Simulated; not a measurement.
# NaScSe2 (NaFeO2 type): other levels of theory at one geometry

Task: rerun one cell of NaScSe2 (NaFeO2 type) with changes to the functional and spin–orbit coupling, and weigh what each level gives against its time.

Program: an electronic-structure code. Level of theory: DFT at several levels, plane waves, PAW. These are calculated values, not measurements.

3 further runs of the same task are left out: 3 that didn't finish.

## 1. The system as given

The structure is trigonal, space group R-3m (No. 166). The conventional cell has a = 3.941 Å, b = 3.941 Å, c = 20.885 Å, α = 90.00°, β = 90.00°, γ = 120.00°. Around Na (site symmetry -3m) lie 6 Se at 3.01 Å. Around Sc (site symmetry -3m) lie 6 Se at 2.73 Å. Se (site symmetry 3m) is surrounded by 3 Sc at 2.73 Å and 3 Na at 3.01 Å.

Structure file:

```xyz
4
Lattice="1.9703 1.1376 6.9617 -1.9703 1.1376 6.9617 0.0000 -2.2752 6.9617" Properties=species:S:1:pos:R:3 pbc="T T T"
Na    0.0000    0.0000   10.4426
Sc    0.0000    0.0000    0.0000
Se    0.0000    0.0000    5.4446
Se    0.0000    0.0000   15.4405
```

An earlier run at PBE left this cell at 23.406 Å³/atom and 0.00 GPa (10×10×10 mesh), gap on the mesh 1.29 eV.

Levels to run: PBE+SOC; r²SCAN; PBEsol; LDA; HSE06. Hardware: 2 threads of Arm Neoverse V2, shared host.

## 2. PBE+SOC

input.yaml reads:

```yaml
crystal:
  lattice:
    - [1.9703425531, 1.1375778034, 6.9617117481]
    - [-1.9703425531, 1.1375778034, 6.9617117481]
    - [0.0, -2.2751556069, 6.9617117481]
  atoms:
    - { symbol: Na, position: [0.5, 0.5, 0.5] }
    - { symbol: Sc, position: [0.0, 0.0, 0.0] }
    - { symbol: Se, position: [0.2606927287, 0.2606927287, 0.2606927287] }
    - { symbol: Se, position: [0.7393072713, 0.7393072713, 0.7393072713] }
basis:
  ecutwfc: 420
  ecutrho_ratio: 4
kpoints:
  mp_grid: { grid: [10, 10, 10] }
hamiltonian:
  xc: pbe
scf:
  occupations: { method: gaussian, width: 0.05 }
output:
  forces: true
  stress: true
  eigenvalues: true
  populations: true
  dos: { projected: true, de: 0.02 }
  write_density: true
  write_potential: true
  elf: true
  volumetric_format: npy
magnetization:
  noncollinear: true
  spin_orbit: true
```

Run with:

```
$ dft run input.yaml --threads 2 --pin off --max-ram 2662MiB --backend cpu --events-out ev --progress --plain --runs-dir out
```

The program printed:

```text
Warning: RAYON_NUM_THREADS=2 ignored (pool sized by the plan → 2); use --threads N
basis.fft_grid_basis auto: the FFT boxes are laid along the combinations [[1, -1, 0], [0, 1, 0], [0, -1, 1]] of the cell's own vectors, 3.941, 7.324 and 3.941 Å long. The dense box has 27×50×27 points. Along the cell's own vectors, as sized, it would have 50×50×50, 3.43 times as many. Of the 12 symmetry operations that the crystal satisfies within crystal.symmetry.tolerance (time reversal apart; of a slab, those that keep its plane) the dense box along the cell's own vectors carries 12, and the one as laid loses 8 of those. basis.fft_grid_basis: typed keeps the cell's own vectors: state it where this run's energies or levels are differenced outside the engine with another run's, or held beside a run that keeps those vectors. Those combinations have planes normal to reciprocal vector 3, as the cell's own vectors have. Each planar average written beside output.write_density, output.write_potential has a row for each plane of the box: 27. The volumetric files lie along those combinations, not along the cell's own vectors: a cube or XSF file states them, and fields.json those of NumPy files.
Engine: dft, aarch64-unknown-linux-gnu
Pseudopotentials: kind: paw_fr
Pseudopotential: Na, paw_fr, valence charge 9, recommended cutoff 420 eV (normal), Na.paw#standard-fr
Pseudopotential: Sc, paw_fr, valence charge 11, recommended cutoff 420 eV (normal), Sc.paw#standard-fr
Pseudopotential: Se, paw_fr, valence charge 16, recommended cutoff 420 eV (normal), Se.paw#standard-fr
Functional definition: PBE
  parameter kappa = 0.804
  parameter beta = 0.06672455060314922
  exchange = pbe_x(kappa = kappa, mu = beta*pi^2/3)
  correlation = pbe_c(beta = beta)
non-collinear run that drives no moment, with spin-orbit: no starting moment large enough to seed its density (crystal.atoms[].spin), no starting occupations that ask for one, no magnetisation constraint and no magnetic field, so the semilocal B_xc is pinned to zero
Crystal: 4 atoms, lattice volume = 93.625 Å³
Basis set: ecut = 420 eV, 1835 PW (Γ), FFT grids on a1−a2, a2, −a2+a3, exchange–correlation on 54×100×54 points (8 copies of the dense FFT grid, shifted against one another)
Bands: 64, of which v1, the nominal top of the filled ones, is band 52 counted from 1 (51 counted from 0)
Symmetry: 12 space group operations + 12 with time reversal
Magnetic group: BNS 166.98 (UNI 1328), of the structure as read, at distance tolerance 4.5e-5 Å
k-points: 116 of 1000
Projection manifold: j_resolved (fully-relativistic pseudo-atomic orbitals)
Non-local potential: Na, projectors of the file, l = 0: 3, l = 1: 4, l = 2: 2
Non-local potential: Sc, projectors of the file, l = 0: 3, l = 1: 4, l = 2: 6, l = 3: 2
Non-local potential: Se, projectors of the file, l = 0: 2, l = 1: 4, l = 2: 6, l = 3: 2
PAW form: soft (Blöchl's): semilocal exchange-correlation on the pseudo side does not see the compensation charge
PAW one-centre angular grid: Na, 110 points (default); XC on 185 of its mesh's 2595 points in the sphere
PAW one-centre angular grid: Sc, 590 points (default); XC on 183 of its mesh's 2593 points in the sphere
PAW one-centre angular grid: Se, 590 points (default); XC on 96 Gauss nodes
Initial density: superposition of atomic densities (chi_scale 0.1, normalization cell, long waves kept (reshape's long-wave potential 0.07 eV rms))
Initial wavefunctions: pseudopotential atomic-orbital guess
Functional: x = pbe(κ = 0.804, μ = 0.2195149727645171), c = pbe(β = 0.06672455060314922)
SCF iter   1: F=—  HF=-14568.248355 eV  |F-HF|=—  |Δ(HF+E_count)|=         —  Δρ=5.98e-2  dr2=4.07e0  dr2_m=0.00e0 (ungated)  ethr=3.10e-3  |M|=0.00e0 ∫|m|=0.00e0 μB  |m|>n=0.0e0 m-floor=0.0e0 τ_xc=0.0e0  β_m=0.30  ⟨swp⟩=7.6  Hψ=16224  notcnv=0  defer=20
preconditioner: auto → Resta (q_TF=auto, 2.474 Å⁻¹)  ε∞=5.9  [insulator: Δε(μ)=0.137 eV  Ē_g=6.950 eV  σ=0.050 eV  W_gap=0.95  n_scr=28 (ndim 8)  ℏωp=15.4 eV  f_vac=0.000  D(μ)=0.02/eV (n_scr^D=0)  ε∞_Penn≈5.9]
spin=Noncollinear: Resta preconditioning applied to the charge; magnetization (m_x, m_y, m_z) channels mix plain (no charge-response kernel on spin).
SCF iter   2: F=—  HF=-14567.471542 eV  |F-HF|=—  |Δ(HF+E_count)|=   7.77e-1  Δρ=3.20e-2  dr2=8.52e-1  dr2_m=0.00e0 (ungated)  ethr=3.10e-3  |M|=0.00e0 ∫|m|=0.00e0 μB  |m|>n=0.0e0 m-floor=0.0e0 τ_xc=0.0e0  β_m=0.40  ⟨swp⟩=3.0  Hψ=7099  notcnv=0  defer=628
SCF iter   3: F=—  HF=-14567.226762 eV  |F-HF|=—  |Δ(HF+E_count)|=   2.45e-1  Δρ=1.59e-2  dr2=2.36e-1  dr2_m=0.00e0 (ungated)  ethr=1.64e-3  |M|=0.00e0 ∫|m|=0.00e0 μB  |m|>n=0.0e0 m-floor=0.0e0 τ_xc=0.0e0  β_m=0.60  ⟨swp⟩=2.0  Hψ=5056  notcnv=0  defer=628
SCF iter   4: F=—  HF=-14567.149307 eV  |F-HF|=—  |Δ(HF+E_count)|=   7.75e-2  Δρ=3.86e-3  dr2=1.96e-2  dr2_m=0.00e0 (ungated)  ethr=4.53e-4  |M|=0.00e0 ∫|m|=0.00e0 μB  |m|>n=0.0e0 m-floor=0.0e0 τ_xc=0.0e0  β_m=0.71  ⟨swp⟩=2.0  Hψ=5059  notcnv=0  defer=628
SCF iter   5: F=—  HF=-14567.148008 eV  |F-HF|=—  |Δ(HF+E_count)|=   1.30e-3  Δρ=1.23e-3  dr2=1.87e-3  dr2_m=0.00e0 (ungated)  ethr=3.78e-5  |M|=0.00e0 ∫|m|=0.00e0 μB  |m|>n=0.0e0 m-floor=0.0e0 τ_xc=0.0e0  β_m=0.85  ⟨swp⟩=2.0  Hψ=4478  notcnv=0  defer=628
SCF iter   6: F=—  HF=-14567.148686 eV  |F-HF|=—  |Δ(HF+E_count)|=   6.78e-4  Δρ=3.69e-4  dr2=2.65e-4  dr2_m=0.00e0 (ungated)  ethr=3.60e-6  |M|=0.00e0 ∫|m|=0.00e0 μB  |m|>n=0.0e0 m-floor=0.0e0 τ_xc=0.0e0  β_m=0.89  ⟨swp⟩=2.0  Hψ=4326  notcnv=0  defer=628
SCF iter   7: F=—  HF=-14567.148716 eV  |F-HF|=—  |Δ(HF+E_count)|=   3.03e-5  Δρ=9.40e-5  dr2=1.85e-5  dr2_m=0.00e0 (ungated)  ethr=5.10e-7  |M|=0.00e0 ∫|m|=0.00e0 μB  |m|>n=0.0e0 m-floor=0.0e0 τ_xc=0.0e0  β_m=0.85  ⟨swp⟩=2.1  Hψ=6121  notcnv=0  defer=628
SCF iter   8: F=—  HF=-14567.148766 eV  |F-HF|=—  |Δ(HF+E_count)|=   4.96e-5  Δρ=4.05e-5  dr2=1.55e-6  dr2_m=0.00e0 (ungated)  ethr=3.55e-8  |M|=0.00e0 ∫|m|=0.00e0 μB  |m|>n=0.0e0 m-floor=0.0e0 τ_xc=0.0e0  β_m=0.93  ⟨swp⟩=2.0  Hψ=6493  notcnv=0  defer=628
SCF iter   9: F=—  HF=-14567.148767 eV  |F-HF|=—  |Δ(HF+E_count)|=   1.26e-6  Δρ=9.41e-6  dr2=1.57e-7  dr2_m=0.00e0 (ungated)  ethr=2.97e-9  |M|=0.00e0 ∫|m|=0.00e0 μB  |m|>n=0.0e0 m-floor=0.0e0 τ_xc=0.0e0  β_m=0.96  ⟨swp⟩=2.0  Hψ=6182  notcnv=0  defer=628
SCF iter  10: F=-14567.148767 eV  HF=-14567.148767 eV  |F-HF|=5.79e-9  |Δ(HF+E_count)|=   9.47e-8  Δρ=2.48e-6  dr2=1.24e-8  dr2_m=0.00e0 (ungated)  ethr=1.92e-10  |M|=0.00e0 ∫|m|=0.00e0 μB  |m|>n=0.0e0 m-floor=0.0e0 τ_xc=0.0e0  ⟨swp⟩=13.0  Hψ=21554  notcnv=0
SCF 1 converged in 10 iterations: F = -14567.148767 eV  dr2 = 1.24e-8
SCF converged after 10 iterations
Magnetization: |M| = 0.0000 μB,  M = (+0.0000, +0.0000, +0.0000) μB
Absolute magnetization: 0.0000 μB (∫|m|)
  site 0: m = (+0.0000, +0.0000, +0.0000) μB, |m| = 0.0000 μB  (R = 1.24 Å)
  site 1: m = (+0.0000, +0.0000, +0.0000) μB, |m| = 0.0000 μB  (R = 1.13 Å)
  site 2: m = (+0.0000, +0.0000, +0.0000) μB, |m| = 0.0000 μB  (R = 1.13 Å)
  site 3: m = (+0.0000, +0.0000, +0.0000) μB, |m| = 0.0000 μB  (R = 1.13 Å)
Free energy (F): -14567.148767 eV
Harris-Foulkes:  -14567.148767 eV  (|F-HF|=5.79e-9)
Internal energy: -14567.148767 eV  (E = F + TS)
E sigma→0 (E₀):  -14567.148767 eV
Fermi energy:    7.725724 eV
--- Per-component energies (eV) ---
  E_band       = -1145.076759
  E_kinetic    = 621.553612
  E_local      = -7128.181408  (includes V_loc(G=0)·N_el)
  E_nonlocal   = -997.188013
  E_hartree    = 3226.555294
  E_xc         = -354.705859
  E_vxc        = -379.541442  (∫ρ·V_xc dr)
  E_paw        = -5040.114258  (= ΣΔE_a)
  E_vpaw       = 285.171532  (= ΣTr[D̂ρ^β])
  E_aug_tail   = -0.001239  (compensation charges beyond the density's cutoff)
  E_ewald      = -4895.066897
  E_smearing   = -0.000000  (= −TS)
  E_closure    = -0.000000  (closes the sum)
  Σ components = -14567.148767   (vs F -14567.148767, Δ=0.00e0)
--- Forces (eV/Å), atoms counted from 1 ---
  atom   1  Na     0.00000000     0.00000000     0.00000000
  atom   2  Sc    -0.00000000     0.00000000    -0.00000000
  atom   3  Se    -0.00000000     0.00000000    -0.00079844
  atom   4  Se     0.00000000    -0.00000000     0.00079844
  max |Σ_I F_I| component: 3.25e-19 eV/Å
--- Stress (GPa, compression-positive) ---
        0.002213       0.000000       0.000000
        0.000000       0.002213       0.000000
        0.000000       0.000000      -0.001480
  P = ⅓ Tr σ = 0.0010 GPa (0.010 kbar)
--- Band table (eV; the first three rows and the last of 116) ---
  k-point 0: bands = ["-44.3192", "-44.3192", "-42.5681", "-42.5681", "-39.8783", "-39.8783", "-39.8782", "-39.8782", "-39.8782", "-39.8782", "-39.8781", "-39.8781", "-38.9861", "-38.9861", "-38.9861", "-38.9861", "-38.9860", "-38.9860", "-38.9859", "-38.9859", "-38.9827", "-38.9827", "-38.9825", "-38.9825", "-21.4954", "-21.4954", "-20.9976", "-20.9976", "-20.9717", "-20.9717", "-16.3549", "-16.3549", "-16.1773", "-16.1773", "-16.1754", "-16.1754", "-5.5212", "-5.5212", "-4.6915", "-4.6915", "3.0338", "3.0338", "5.2242", "5.2242", "5.3981", "5.3981", "6.4643", "6.4643", "6.9571", "6.9571", "7.1519", "7.1519", "8.9387", "8.9387", "8.9395", "8.9395", "9.1516", "9.1516", "10.3505", "10.3505", "10.8727", "10.8727", "10.9664", "10.9664"]
  k-point 1: bands = ["-44.3191", "-44.3191", "-42.5678", "-42.5678", "-39.8783", "-39.8783", "-39.8782", "-39.8782", "-39.8782", "-39.8782", "-39.8781", "-39.8781", "-38.9861", "-38.9861", "-38.9860", "-38.9860", "-38.9860", "-38.9860", "-38.9858", "-38.9858", "-38.9826", "-38.9826", "-38.9824", "-38.9824", "-21.4970", "-21.4970", "-20.9981", "-20.9981", "-20.9751", "-20.9751", "-16.3554", "-16.3554", "-16.1785", "-16.1785", "-16.1754", "-16.1754", "-5.4539", "-5.4539", "-4.6782", "-4.6782", "3.1442", "3.1442", "5.0270", "5.0270", "5.3441", "5.3441", "6.2899", "6.2899", "6.6660", "6.6660", "6.8891", "6.8891", "8.9562", "8.9562", "9.1247", "9.1247", "9.2339", "9.2339", "10.4695", "10.4695", "10.8514", "10.8514", "10.9304", "10.9304"]
  k-point 2: bands = ["-44.3190", "-44.3190", "-42.5671", "-42.5671", "-39.8783", "-39.8783", "-39.8782", "-39.8782", "-39.8781", "-39.8781", "-39.8780", "-39.8780", "-38.9861", "-38.9861", "-38.9860", "-38.9860", "-38.9860", "-38.9860", "-38.9858", "-38.9858", "-38.9826", "-38.9826", "-38.9824", "-38.9824", "-21.5013", "-21.5013", "-21.0005", "-21.0005", "-20.9827", "-20.9827", "-16.3570", "-16.3570", "-16.1816", "-16.1816", "-16.1753", "-16.1753", "-5.2692", "-5.2692", "-4.6428", "-4.6428", "3.4484", "3.4484", "4.5666", "4.5666", "5.2789", "5.2789", "5.3615", "5.3615", "6.3781", "6.3781", "6.6136", "6.6136", "8.8449", "8.8449", "9.4400", "9.4400", "9.4664", "9.4664", "10.2531", "10.2531", "10.7631", "10.7631", "11.9299", "11.9299"]
  k-point 115: bands = ["-44.3192", "-44.3192", "-42.5681", "-42.5681", "-39.8783", "-39.8783", "-39.8782", "-39.8782", "-39.8782", "-39.8782", "-39.8781", "-39.8781", "-38.9861", "-38.9861", "-38.9861", "-38.9861", "-38.9860", "-38.9860", "-38.9859", "-38.9859", "-38.9827", "-38.9827", "-38.9825", "-38.9825", "-21.4954", "-21.4954", "-20.9976", "-20.9976", "-20.9717", "-20.9717", "-16.3549", "-16.3549", "-16.1773", "-16.1773", "-16.1755", "-16.1755", "-5.4130", "-5.4130", "-4.8390", "-4.8390", "3.8349", "3.8349", "5.0139", "5.0139", "5.2658", "5.2658", "5.4350", "5.4350", "6.7822", "6.7822", "7.0581", "7.0581", "8.9468", "8.9468", "8.9477", "8.9477", "9.3067", "9.3067", "10.9601", "10.9601", "11.0613", "11.0613", "11.9616", "11.9616"]
--- Löwdin populations: 4 sites ---
  site symbol       q [e]
     0     Na      8.3367
     1     Sc     10.1377
     2     Se     16.7047
     3     Se     16.7047
  spilling = 0.002234 (of n_electrons = 52.000000)
```

It took 93 s on 2 threads of Arm Neoverse V2, shared host; peak memory 1.2 GiB.

Read off: volume 23.406 Å³/atom, pressure 0.00 GPa, gap on the mesh 1.15 eV.

Counts of states by energy window, in eV from the valence-band top:

```tsv
from	to	total	Se 4p	Sc 3d
-7	-6	0.00	0.00	0.00
-6	-5	0.00	0.00	0.00
-5	-4	0.10	0.07	0.01
-4	-3	3.36	2.63	0.31
-3	-2	2.76	2.19	0.43
-2	-1	4.84	4.00	0.70
-1	0	0.94	0.85	0.06
0	1	0.00	0.00	0.00
1	2	2.05	0.15	1.78
2	3	4.09	0.29	3.57
```

The projection uses the shells of the potentials' files: it has no valence p orbitals on Na, Sc, so such weight is missing from the shares.

The maps below are laid out on this run's own conventional cell (a, b, c = 3.941, 3.941, 20.885 Å).

Density in a lattice plane of the grid's cell (edges 3.94 and 20.89 Å, at 0.000 of the third edge), which holds Na and Sc and Se.

Ten even steps from '0' (0.02 e/Å³) to '9' (28.44 e/Å³):
```
000000
000000
000000
000000
900000
000000
000000
000000
000000
700000
000000
000000
000000
000000
900000
000000
000000
000000
000000
200000
```
Columns run along the first of these edges and rows up along the second, over one cell in 6 and 20 even steps from the bottom left corner. Atoms in the plane (fractional): Na at (1.00, 0.50), Sc at (0.00, 0.00), Se at (1.00, 0.26), Se at (0.00, 0.74).

ELF in the same plane.

Values, 12 rows by 6 columns:
```
0.05 0.25 0.69 0.75 0.69 0.25
0.21 0.09 0.01 0.01 0.01 0.09
0.22 0.75 0.68 0.10 0.68 0.75
0.47 0.30 0.06 0.06 0.06 0.30
0.03 0.19 0.69 0.79 0.69 0.19
0.15 0.56 0.01 0.04 0.01 0.56
0.03 0.19 0.69 0.79 0.69 0.19
0.47 0.30 0.06 0.06 0.06 0.30
0.22 0.75 0.68 0.10 0.68 0.75
0.21 0.09 0.01 0.01 0.01 0.09
0.05 0.25 0.69 0.75 0.69 0.25
0.00 0.70 0.06 0.16 0.06 0.70
```
Columns run along the first of these edges and rows up along the second, over one cell in 6 and 12 even steps from the bottom left corner. Atoms in the plane (fractional): Na at (1.00, 0.50), Sc at (0.00, 0.00), Se at (1.00, 0.26), Se at (0.00, 0.74).

Both are smooth fields of the valence electrons: close to the nuclei they are not physical.

The highest ELF values outside the cores: 0.83 beside Se, off the lines to its neighbours, 0.9 Å from Se; 0.83 in the shell around Se, 0.9 Å from Se.

[end of part 1 of 3]
